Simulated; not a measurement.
The calculation used DFT PBE, scalar-relativistic, plane waves, PAW. All cells share a 420 eV cutoff and Γ-centred k meshes spaced at most about 0.3 Å⁻¹ (2π included). No spin polarisation.

All energies are static (0 K, no zero-point motion).

Two forms of SiC4 were relaxed alike.

1.

Space group P-1 (No. 2). a = 4.088 Å, b = 4.330 Å, c = 7.339 Å, α = 97.07°, β = 93.47°, γ = 116.42°
```json
{"atom": "Si", "site": "2i", "symmetry": "1", "x": "0.4599", "y": "0.2210", "z": "0.7593"}
{"atom": "C", "site": "2i", "symmetry": "1", "x": "0.8989", "y": "0.3861", "z": "0.9226"}
{"atom": "C", "site": "2i", "symmetry": "1", "x": "0.4579", "y": "0.4477", "z": "0.4066"}
{"atom": "C", "site": "2i", "symmetry": "1", "x": "0.6502", "y": "0.9005", "z": "0.6940"}
{"atom": "C", "site": "2i", "symmetry": "1", "x": "0.0222", "y": "0.8671", "z": "0.1948"}
```

2.

Space group Pmna (No. 53). a = 5.654 Å, b = 3.787 Å, c = 3.920 Å, α = 90.00°, β = 90.00°, γ = 90.00°
```json
{"atom": "Si", "site": "2a", "symmetry": "2/m..", "x": "0.5000", "y": "0.0000", "z": "0.5000"}
{"atom": "C", "site": "4f", "symmetry": "2..", "x": "0.8772", "y": "0.5000", "z": "0.5000"}
{"atom": "C", "site": "4g", "symmetry": ".2.", "x": "0.7500", "y": "0.7255", "z": "0.7500"}
```

**Question.** Which would you expect to be lower, and how large is the difference?

**Answer.** Cell 2 is lower, by 17 meV/atom. Cell 1 has space group P-1 (No. 2), 11.4 Å³/atom and a gap of 0.35 eV on its mesh; cell 2 has space group Pmna (No. 53), 8.4 Å³/atom and a gap of 0.37 eV. Counting C atoms around Si (those within 1.25 times the shortest such distance or 1.15 times the sum of covalent radii, 1.27 where that leaves under three; a plus sign parts nearer from farther groups), cell 1 has Si 4+1 and cell 2 has Si 4. Cell 1 holds C–C chains (shortest 1.35 Å); cell 2 holds C–C nets (shortest 1.39 Å). The denser one is the lower, and pressure would at first widen the difference. Even the lower one lies +0.57 eV/atom against the reference forms of the elements (uncorrected), so neither is stable at this level. In cell 1, Si is surrounded by 4 C at 1.89–1.92 Å and 1 C at 2.32 Å; C on its first site is surrounded by 1 C at 1.35 Å, 1 C at 1.47 Å and 1 Si at 1.89 Å; C on its second site has 1 C at 1.36 Å, 1 C at 1.45 Å and 1 Si at 1.92 Å; 2 more sites not described. In cell 2, Si is surrounded by 4 C at 2.01 Å; around C on its first site lie 1 C at 1.39 Å and 2 C at 1.49 Å; C on its second site has 2 C at 1.49 Å and 2 Si at 2.01 Å. Origin: cell 1, invented, then shaken at random and relaxed again; cell 2, invented. The lowest form computed isn't among them: it has space group P6_3/mmc (No. 194), 14.1 Å³/atom and lies 0.38 eV/atom below the best shown.

Kohn–Sham gaps at this level usually fall short of measured ones. Cells relaxed within their symmetry can be saddle points. Some structure types and database cells were kept out of the candidates from the start, so a known form may be missing.
